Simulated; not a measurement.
An input:

```yaml
crystal:
  lattice:
    - [0.0, 2.310484375, 2.310484375]
    - [2.310484375, 0.0, 2.310484375]
    - [2.310484375, 2.310484375, 0.0]
  atoms:
    - { symbol: Ni, position: [0.0, 0.0, 0.0], spin: -0.625 }
    - { symbol: Ni, position: [0.5, 0.5, 0.5], spin: -0.625 }
hamiltonian:
  xc: revpbe
  pseudopotentials:
    kind: paw
    paw:
      Ni: "pseudopotentials/Ni.paw"
basis:
  ecutwfc: 420
  fft_grid_basis: typed
kpoints:
  mp_grid: { grid: [13, 13, 13], shift: [0, 0, 0] }
magnetization:
  spin_polarized: true
scf:
  occupations: { method: fermi_dirac, width: 0.05 }
  lower_state_search: "off"
output:
  stress: true
```

Output

```
Engine: dft, x86_64-unknown-linux-gnu
Pseudopotentials: kind: paw
Pseudopotential: Ni, paw, valence charge 18, recommended cutoff 420 eV (normal) 
Functional definition: revPBE
  parameter kappa = 1.245
  parameter beta = 0.06672455060314922
  exchange = pbe_x(kappa = kappa, mu = beta*pi^2/3)
  correlation = pbe_c(beta = beta)
Crystal: 2 atoms, lattice volume = 24.668 Å³
Basis set: ecut = 420 eV, 531 PW (Γ)
Bands: 23, of which v1, the nominal top of the filled ones, is band 18 counted from 1 (17 counted from 0)
Symmetry: 96 space group operations
Space group: Pm-3m (ITA 221), of the structure as read, at distance tolerance 2.9e-5 Å
Magnetic group: BNS 221.92 (UNI 1594), of the structure as read, at distance tolerance 2.9e-5 Å
k-points: 84 of 2197
Non-local potential: Ni, projectors of the file, l = 0: 3, l = 1: 2, l = 2: 3, l = 3: 1
PAW form: soft (Blöchl's): semilocal exchange-correlation on the pseudo side does not see the compensation charge
PAW frozen core: Ni, regenerated for the run's functional, and the local potential with it (the file was generated under x = pbe(κ = 0.804, μ = 0.2195149727645171), c = pbe(β = 0.06672455060314922))
PAW one-centre angular grid: Ni, 590 points (default); XC on 64 Gauss nodes
Initial density: superposition of atomic densities (chi_scale 0.1, normalization cell)
Starting moments: Σ|m| = 1.25 μB on 2 of 2 sites
Initial wavefunctions: pseudopotential atomic-orbital guess
Functional: x = revpbe(κ = 1.245, μ = 0.2195149727645171), c = pbe(β = 0.06672455060314922)
SCF iter   1: F=—  HF=-11685.359190 eV  |F-HF|=—  |Δ(HF+E_count)|=         —  Δρ=4.97e-2 (↑4.97e-2 ↓4.69e-2)  dr2=1.33e0  dr2_m=6.03e-3  M=-1.045 μB ∫|m|=1.049 μB  β_m=0.30  ethr=3.10e-3  ⟨swp⟩=5.2  Hψ=14461  notcnv=0
spin=Collinear: Kerker preconditioning applied to the charge; magnetization (m = ρ↑ − ρ↓) channel mixes plain (no charge-response kernel on spin).
SCF iter   2: F=—  HF=-11685.225825 eV  |F-HF|=—  |Δ(HF+E_count)|=   1.33e-1  Δρ=1.53e-2 (↑1.20e-2 ↓1.53e-2)  dr2=1.19e-1  dr2_m=3.36e-3  M=-1.060 μB ∫|m|=1.078 μB  β_m=0.30  ethr=3.10e-3  ⟨swp⟩=3.1  Hψ=7459  notcnv=0  defer=9
SCF iter   3: F=—  HF=-11685.211208 eV  |F-HF|=—  |Δ(HF+E_count)|=   1.46e-2  Δρ=1.06e-2 (↑7.61e-3 ↓1.06e-2)  dr2=6.05e-2  dr2_m=2.08e-3  M=-1.058 μB ∫|m|=1.085 μB  β_m=1.00  ethr=3.32e-4  ⟨swp⟩=2.0  Hψ=4543  notcnv=0  defer=9
SCF iter   4: F=—  HF=-11685.177130 eV  |F-HF|=—  |Δ(HF+E_count)|=   3.41e-2  Δρ=9.24e-3 (↑9.24e-3 ↓5.22e-3)  dr2=1.91e-2  dr2_m=1.06e-3  M=-1.061 μB ∫|m|=1.115 μB  β_m=1.00  ethr=1.68e-4  ⟨swp⟩=2.1  Hψ=5541  notcnv=0  defer=9
SCF iter   5: F=—  HF=-11685.187804 eV  |F-HF|=—  |Δ(HF+E_count)|=   1.07e-2  Δρ=5.90e-3 (↑5.90e-3 ↓4.70e-3)  dr2=1.16e-2  dr2_m=9.25e-5  M=-1.062 μB ∫|m|=1.125 μB  β_m=1.00  ethr=5.31e-5  ⟨swp⟩=2.0  Hψ=5064  notcnv=0  defer=9
SCF iter   6: F=—  HF=-11685.193535 eV  |F-HF|=—  |Δ(HF+E_count)|=   5.73e-3  Δρ=1.12e-3 (↑1.12e-3 ↓8.39e-4)  dr2=6.02e-4  dr2_m=7.30e-6  M=-1.061 μB ∫|m|=1.127 μB  β_m=0.30  ethr=3.24e-5  ⟨swp⟩=2.1  Hψ=6232  notcnv=0  defer=9
Mixer restart at iter 6: flushing history
spin-set hold released at iteration 6 (site moments contracting): the magnetisation degrees of freedom join the quasi-Newton model from the next iteration; the mixer history was flushed
SCF iter   7: F=—  HF=-11685.194084 eV  |F-HF|=—  |Δ(HF+E_count)|=   5.49e-4  Δρ=9.41e-4 (↑9.41e-4 ↓4.96e-4)  dr2=2.96e-4  dr2_m=2.18e-5  M=-1.063 μB ∫|m|=1.130 μB  β_m=0.65  ethr=1.67e-6  ⟨swp⟩=1.1  Hψ=3919  notcnv=0  defer=9
SCF iter   8: F=—  HF=-11685.194822 eV  |F-HF|=—  |Δ(HF+E_count)|=   7.38e-4  Δρ=7.60e-4 (↑2.11e-4 ↓7.60e-4)  dr2=7.15e-5  dr2_m=3.89e-5  M=-1.070 μB ∫|m|=1.139 μB  β_m=0.82  ethr=8.22e-7  ⟨swp⟩=2.0  Hψ=6964  notcnv=0  defer=9
SCF iter   9: F=—  HF=-11685.194860 eV  |F-HF|=—  |Δ(HF+E_count)|=   3.78e-5  Δρ=7.74e-4 (↑7.74e-4 ↓2.19e-4)  dr2=1.09e-4  dr2_m=2.02e-5  M=-1.072 μB ∫|m|=1.143 μB  β_m=0.73  ethr=1.99e-7  ⟨swp⟩=2.1  Hψ=6682  notcnv=0  defer=9
SCF iter  10: F=—  HF=-11685.194831 eV  |F-HF|=—  |Δ(HF+E_count)|=   2.95e-5  Δρ=2.32e-4 (↑2.32e-4 ↓5.94e-5)  dr2=3.60e-6  dr2_m=4.33e-6  M=-1.075 μB ∫|m|=1.146 μB  β_m=0.86  ethr=1.99e-7  ⟨swp⟩=2.4  Hψ=6061  notcnv=0  defer=9
SCF iter  11: F=—  HF=-11685.194837 eV  |F-HF|=—  |Δ(HF+E_count)|=   6.54e-6  Δρ=2.20e-4 (↑2.20e-4 ↓7.27e-5)  dr2=1.09e-5  dr2_m=1.35e-6  M=-1.076 μB ∫|m|=1.148 μB  β_m=0.86  ethr=1.00e-8  ⟨swp⟩=2.0  Hψ=5491  notcnv=0  defer=9
SCF iter  12: F=—  HF=-11685.194836 eV  |F-HF|=—  |Δ(HF+E_count)|=   1.25e-6  Δρ=2.88e-5 (↑1.75e-5 ↓2.88e-5)  dr2=1.86e-7  dr2_m=2.56e-8  M=-1.078 μB ∫|m|=1.149 μB  β_m=0.93  ethr=1.00e-8  ⟨swp⟩=2.0  Hψ=5769  notcnv=0  defer=9
iter 13 did not close the SCF: its close was put off for a magnetic moment that had not settled (scf_convergence_deferred on its scf_iter line)
SCF iter  13: F=-11685.194836 eV  HF=-11685.194836 eV  |F-HF|=4.35e-9  |Δ(HF+E_count)|=   1.94e-7  Δρ=1.04e-5 (↑6.05e-6 ↓1.04e-5)  dr2=1.74e-8  dr2_m=9.50e-9  M=-1.078 μB ∫|m|=1.149 μB  β_m=0.97  ethr=2.78e-10  ⟨swp⟩=4.1  Hψ=13091  notcnv=0
SCF iter  14: F=-11685.194836 eV  HF=-11685.194836 eV  |F-HF|=1.25e-9  |Δ(HF+E_count)|=   1.08e-8  Δρ=2.44e-6 (↑2.44e-6 ↓1.43e-6)  dr2=2.73e-9  dr2_m=9.83e-11  M=-1.078 μB ∫|m|=1.149 μB  ethr=4.84e-11  ⟨swp⟩=2.1  Hψ=12656  notcnv=0
SCF 1 converged in 14 iterations: F = -11685.194836 eV  dr2 = 2.73e-9
SCF converged after 14 iterations
Magnetization: -1.0778 μB (17.4611 up, 18.5389 down)
Absolute magnetization: 1.1499 μB (∫|ρ↑−ρ↓|, with the PAW one-centre terms)
Spin contamination: 0.0059 ħ² per cell (⟨S²⟩ above its minimum at these occupations)
Per-site moments (μB) at R_I (Å): [(-0.5542735469385452, 0.9530748046875), (-0.5542735469385451, 0.9530748046875)]
Free energy (F): -11685.194836 eV
Harris-Foulkes:  -11685.194836 eV  (|F-HF|=1.25e-9)
Internal energy: -11685.164350 eV  (E = F + TS)
E sigma→0 (E₀):  -11685.179593 eV
Entropy (-TS):   -0.030486 eV (-15.243 meV/atom)
Fermi energy:    15.586192 eV
--- Per-component energies (eV) ---
  E_band       = -654.649594
  E_kinetic    = 565.078368
  E_local      = -7495.402752  (includes V_loc(G=0)·N_el)
  E_nonlocal   = 1277.711214
  E_hartree    = 3137.198472
  E_xc         = -167.976367
  E_vxc        = -216.283601  (∫ρ·V_xc dr)
  E_paw        = -3272.449804  (= ΣΔE_a)
  E_vpaw       = -1060.155950  (= ΣTr[D̂ρ^β])
  E_aug_tail   = 0.000998  (compensation charges beyond the density's cutoff)
  E_ewald      = -5729.261516
  E_core_change = -0.062964  (= ΣΔE_core)
  E_smearing   = -0.030486  (= −TS)
  E_closure    = -0.000000  (closes the sum)
  Σ components = -11685.194836   (vs F -11685.194836, Δ=0.00e0)
--- Stress (GPa, compression-positive) ---
        7.022498      -0.000000       0.000000
       -0.000000       7.022498       0.000000
        0.000000      -0.000000       7.022498
  P = ⅓ Tr σ = 7.0225 GPa (70.225 kbar)
```

Time and hardware: the revPBE equation of state behind this (2 atoms in its input) took 4.7 s on 2 threads (processor not recorded). The program was a development build.
